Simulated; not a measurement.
# Cd₃O: from a trial structure to a relaxed crystal

Computed with DFT r2SCAN, scalar-relativistic, plane waves, PAW. Cutoff 500 eV, Γ-centred k mesh, Gaussian smearing, no spin polarisation in the final step.

Cd₃O was placed on the anti-AlF3 structure type (R-3c, No. 167), with O in place of Al, Cd in place of F, at a guessed volume.

```yaml
crystal:
  lattice:
    - [3.09599, 1.78747, 5.21019]
    - [-3.09599, 1.78747, 5.21019]
    - [0.00000, -3.57494, 5.21019]
  atoms:
    - { symbol: Cd, position: [0.17750, 0.32250, 0.75000] }
    - { symbol: Cd, position: [0.75000, 0.17750, 0.32250] }
    - { symbol: Cd, position: [0.32250, 0.75000, 0.17750] }
    - { symbol: Cd, position: [0.82250, 0.67750, 0.25000] }
    - { symbol: Cd, position: [0.25000, 0.82250, 0.67750] }
    - { symbol: Cd, position: [0.67750, 0.25000, 0.82250] }
    - { symbol: O, position: [0.50000, 0.50000, 0.50000] }
    - { symbol: O, position: [0.00000, 0.00000, 0.00000] }
```

Cell and atoms relax at zero pressure; the relaxation can't lower the symmetry of the start. After a coarse first stage the cell is made exact in the group found at 0.06 Å.

Energies over the elements count from the elements' standard structures at the same level (O₂ as a molecule), with no empirical corrections.

**Question.** Describe the relaxed structure.

**Answer.** It keeps R-3c (No. 167), but not the shape of the type it started on. Conventional cell: a = 5.798 Å, c = 14.993 Å. Cd is coordinated by 2 O at 2.39 Å; O has 6 Cd at 2.39 Å.

```xyz
8
Lattice="2.8989 1.6737 4.9977 -2.8989 1.6737 4.9977 0.0000 -3.3474 4.9977" Properties=species:S:1:pos:R:3 pbc="T T T"
Cd   -1.1540    1.6737    8.7460
Cd   -0.8724   -1.8362    8.7460
Cd    2.0265    0.1626    8.7460
Cd    1.1540   -1.6737    6.2471
Cd    0.8724    1.8362    6.2471
Cd   -2.0265   -0.1626    6.2471
O     0.0000    0.0000    0.0000
O     0.0000    0.0000    7.4966
```

**Question.** What are its volume, energy, density and gap?

**Answer.** The volume per atom is 18.19 Å³, the density is 8.06 g/cm³ and the energy over the elements is -0.36 eV/atom. The gap on the 9×9×9 mesh is 0 eV (a metal).

The final run used a 9×9×9 mesh on its 8-atom cell and 0.10 eV smearing. For metals, differences of a few meV/atom aren't resolved. Symmetry constrained the relaxation, so the result can be a saddle point.

Cost: 5 timed runs behind this (inputs of 2 to 8 atoms) took 21 s to 11 min of wall time each (median 4.4 min), on one thread (processor not recorded). Of these: r2SCAN single point, 86 s; r2SCAN cell relaxation (3 runs), 4.4 to 11 min each. Launch command of the longest: `dft run input.yaml --threads 1 --pin off --max-ram 2560MiB --backend cpu --events-out ev --progress --plain --runs-dir out`. The times give a sense of scale, and aren't a controlled comparison. The program was a development build.
